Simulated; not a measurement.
# Rh (triangular sheet): the cost of one run

Program: an electronic-structure code. Level of theory: DFT PBE, with the methods named in each step. These are calculated values, not measurements.

## Step 1: The system as given

It takes space group P6/mmm (No. 191, hexagonal). The conventional cell has a = 2.551 Å, b = 2.551 Å, c = 16.000 Å, α = 90.00°, β = 90.00°, γ = 120.00°. Around Rh (site symmetry 6/mmm) lie 6 Rh at 2.55 Å.

As a file:

```
Rh
1.0
     2.55148    0.00000    0.00000
    -1.27574    2.20965    0.00000
     0.00000    0.00000   16.00000
Rh
1
Direct
  0.00000 0.00000 0.50000
```

The geometry comes from a relaxation by PAW.

## Step 2: The relaxed sheet, LAPW

File input.yaml:

```yaml
crystal:
  lattice:
    - [2.5514810082, 0.0, 0.0]
    - [-1.2757405041, 2.2096473704, 0.0]
    - [0.0, 0.0, 16.0]
  atoms:
    - { symbol: Rh, position: [0.0, 0.0, 0.5] }
kpoints:
  mp_grid: { grid: [15, 15, 1] }
  band_path:
    path:
      - [0.0, 0.0, 0.0]
      - [0.5, 0.0, 0.0]
      - [0.3333333333, 0.3333333333, 0.0]
      - [0.0, 0.0, 0.0]
      - [0.0, 0.0, 0.5]
      - [0.5, 0.0, 0.5]
      - [0.3333333333, 0.3333333333, 0.5]
      - [0.0, 0.0, 0.5]
      - [0.5, 0.0, 0.5]
    npoints: 14
scf:
  occupations: { method: fermi_dirac, width: 0.02 }
hamiltonian:
  xc: pbe
  pseudopotentials: { kind: all_electron, lapw: { basis_error: 0.001 } }
output:
  forces: true
  stress: true
  eigenvalues: true
  populations: true
  dos: { projected: true, de: 0.2, e_range: [-14, 8] }
efield:
  axis: 3
  amplitude: 0
  dipole_correction: true
```

The run is started by

```
$ dft run input.yaml --threads 2 --pin off --max-ram 4096MiB --backend cpu --events-out ev --progress --plain --runs-dir out
```

Q: Estimate wall time and peak memory on 2 threads of Intel Xeon at 2.70GHz, shared host.

About 21 s, with a peak of 0.48 GiB.
